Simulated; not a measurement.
**3 trial structures of ZnCSb2**

3 cells of ZnCSb2 were relaxed with r2SCAN in a plane-wave code. Computed values alone, no measurements; non-magnetic cells, some hypothetical.

P3m1 ordering on wurtzite (4 atoms):
```
Zn C Sb
1.0
     3.89306    0.00000    0.00000
    -1.94653    3.37149    0.00000
     0.00000    0.00000    6.69599
Zn C Sb
1 1 2
Direct
  0.33333 0.66667 0.00956
  0.66667 0.33333 0.50782
  0.33333 0.66667 0.39816
  0.66667 0.33333 0.83446
```

P-4m2 ordering on zincblende (4 atoms):
```
Zn Sb C
1.0
     3.82738    0.00000    0.00000
     0.00000    3.82738    0.00000
     0.00000    0.00000    5.97090
Zn Sb C
1 2 1
Direct
  0.00000 0.00000 0.00000
  0.00000 0.50000 0.29097
  0.50000 0.00000 0.70903
  0.50000 0.50000 0.50000
```

I-42d ordering on zincblende (8 atoms):
```
Zn Sb C
1.0
    -2.83527    2.83527    5.32228
     2.83527   -2.83527    5.32228
     2.83527    2.83527   -5.32228
Zn Sb C
2 4 2
Direct
  0.00000 0.00000 0.00000
  0.75000 0.25000 0.50000
  0.37500 0.42591 0.55091
  0.17591 0.62500 0.05091
  0.87500 0.82409 0.44909
  0.57409 0.12500 0.94909
  0.50000 0.50000 0.00000
  0.25000 0.75000 0.50000
```

Energies are counted from the lowest cell, each relaxed with the functional named (k spacing about 0.3 1/Å); gaps are on the r2SCAN cells (d direct, i indirect).
```json
{"structure": "P3m1 ordering on wurtzite (4 atoms)", "space group": "P3m1", "volume (Å³/atom)": "21.97", "E, r2SCAN (meV/atom)": "215", "E, PBE (meV/atom)": "188", "gap, PBE (eV)": "none (overlap 2.02)", "gap, r2SCAN (eV)": "none (overlap 2.08)"}
{"structure": "P-4m2 ordering on zincblende (4 atoms)", "space group": "P-4m2", "volume (Å³/atom)": "21.87", "E, r2SCAN (meV/atom)": "141", "E, PBE (meV/atom)": "117", "gap, PBE (eV)": "none (overlap 0.99)", "gap, r2SCAN (eV)": "none (overlap 1.13)"}
{"structure": "I-42d ordering on zincblende (8 atoms)", "space group": "I-42d", "volume (Å³/atom)": "21.39", "E, r2SCAN (meV/atom)": "0", "E, PBE (meV/atom)": "0", "gap, PBE (eV)": "0.15 d (Γ)", "gap, r2SCAN (eV)": "0.32 d (Γ)"}
```

Among these cells the lowest with r2SCAN is I-42d ordering on zincblende (8 atoms), 141 meV an atom below the next, P-4m2 ordering on zincblende (4 atoms). Other structures, not computed here, could lie lower. PBE agrees on the lowest cell.

Spin-orbit coupling is left out, which matters wherever the heavy atoms make up the band edges.

Where bands overlap the cell is a metal at that level, and these k meshes limit energies, forces and stress.

Wall time of the runs with 4 to 8 atoms in the input: r2SCAN single point (3 runs), 13 to 46 s each; PBE band structure (3 runs), 9.3 to 26 s each; PBE relaxation (3 runs), 36 s to 2.1 min each; r2SCAN relaxation (3 runs), 65 s to 3.3 min each. They ran on 2 threads of various AMD EPYC and Arm Neoverse processors. Launch command of the longest: `dft run input.yaml --threads 2 --pin off --max-ram 2211MiB --backend cpu --events-out ev --progress --plain --runs-dir out`. The times give a sense of scale, and aren't a controlled comparison. The hosts were shared, so the times are rough. The program was a development build.
